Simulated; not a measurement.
Stackings of close-packed layers of CsH (capitals for Cs, lower case for the other element), each relaxed to a stress under 0.05 GPa; energies count from the stacking AcBaCb (Fm-3m).

Theory: DFT PBE, scalar-relativistic, plane waves, PAW.

Cutoff 420 eV, Gaussian smearing of 0.02 eV, energies at zero smearing, symmetry of each start kept, no spin polarisation.

| start | atoms | k mesh | excess energy (meV/atom) | spacing of like layers (Å) | a (Å) | gap on the mesh (eV) |
| --- | --- | --- | --- | --- | --- | --- |
| AbAc | 4 | 9×9×6 | 30.9 | 3.944 | 4.420 | 2.46 |
| AcBc | 4 | 9×9×6 | 8.9 | 3.817 | 4.427 | 2.18 |
| AcBcAbCb | 8 | 9×9×3 | 5.3 | 3.780 | 4.479 | 2.26 |
| AcBaCbAbCaBc | 12 | 9×9×2 | 3.7 | 3.759 | 4.503 | 2.29 |
| AcBcAbCaBc | 10 | 9×9×3 | 4.4 | 3.764 | 4.496 | 2.33 |

Spin-orbit coupling is left out, which matters for the bands of heavy elements. An odd mesh misses points on the zone edge, so a gap read on it can be too wide.

Cost: 5 runs of about 6.8 core-minutes in all, on Intel Xeon Platinum 8375C (Ice Lake) (shared hosts).